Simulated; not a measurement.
InAs (wurtzite), relaxed with r2SCAN. It is hexagonal, P6_3mc (No. 186); conventional cell a = 4.312 Å, c = 7.079 Å, 28.50 Å³ an atom. In has 4 As at 2.64–2.65 Å; As has 4 In at 2.64–2.65 Å.

The axes x, y and z are those of this cell:
```
In As
1.0
     4.31206    0.00000    0.00000
    -2.15603    3.73435    0.00000
     0.00000    0.00000    7.07917
In As
2 2
Direct
  0.33333 0.66667 0.00023
  0.66667 0.33333 0.50023
  0.33333 0.66667 0.37477
  0.66667 0.33333 0.87477
```

Unstrained: HSE06 gives a direct gap of 0.398 eV at Γ. Meshes: HSE06 6×6×4. Strains are changes of length per length. After each strain the atoms were relaxed again with r2SCAN within the symmetry that the strain leaves, so tilts or polar shifts that break it weren't tested; points keep the names that they have in the unstrained zone. (Calculated; spin-unpolarised; the phase may be known or hypothetical.)

Task: Estimate what isotropic -5.0 % on every length does to the gap.

Result: HSE06: the gap goes from 0.398 to 1.320 eV (+0.922 eV); with HSE06 the top three valence levels at Γ, grouped 2+1 from the top over 117 meV, become 2+1 over 157 meV.

Task: Apply uniaxial +1.5 % along z, other directions held. How far does the gap move, against the unstrained cell?

Result: HSE06: the gap goes from 0.398 to 0.266 eV (-0.132 eV); with HSE06 the top three valence levels at Γ, grouped 2+1 from the top over 117 meV, become 2+1 over 213 meV.

Task: Estimate what isotropic -1.5 % on every length does to the gap.

Result: HSE06: the gap goes from 0.398 to 0.670 eV (+0.272 eV); with HSE06 the top three valence levels at Γ, grouped 2+1 from the top over 117 meV, become 2+1 over 128 meV.

Task: Apply epitaxial -2.0 % in the xy plane, free normal strain +1.06 %. How far does the gap move, against the unstrained cell?

Result: HSE06: the gap goes from 0.398 to 0.452 eV (+0.054 eV); with HSE06 the top three valence levels at Γ, grouped 2+1 from the top over 117 meV, become 2+1 over 349 meV.

No spin-orbit coupling is included; it can move band edges with weight on the heavy atoms by tenths of an eV.

The meshes of the hybrids are coarse, so their gaps aren't converged to the digits shown.

The splittings at Γ are without spin-orbit coupling, which regroups them where it is of like size or larger.

Run times: 5 timed runs behind this (HSE06 single point; inputs of 4 atoms) took 87 s to 1.8 min of wall time each (median 1.7 min), on 4 threads of Intel Xeon Platinum 8488C (Sapphire Rapids). Launch command: `dft run input.yaml --threads 4 --pin off --max-ram 4608MiB --backend cpu --events-out ev --progress --plain --runs-dir out`. The hosts were shared with other jobs. The program was a development build.
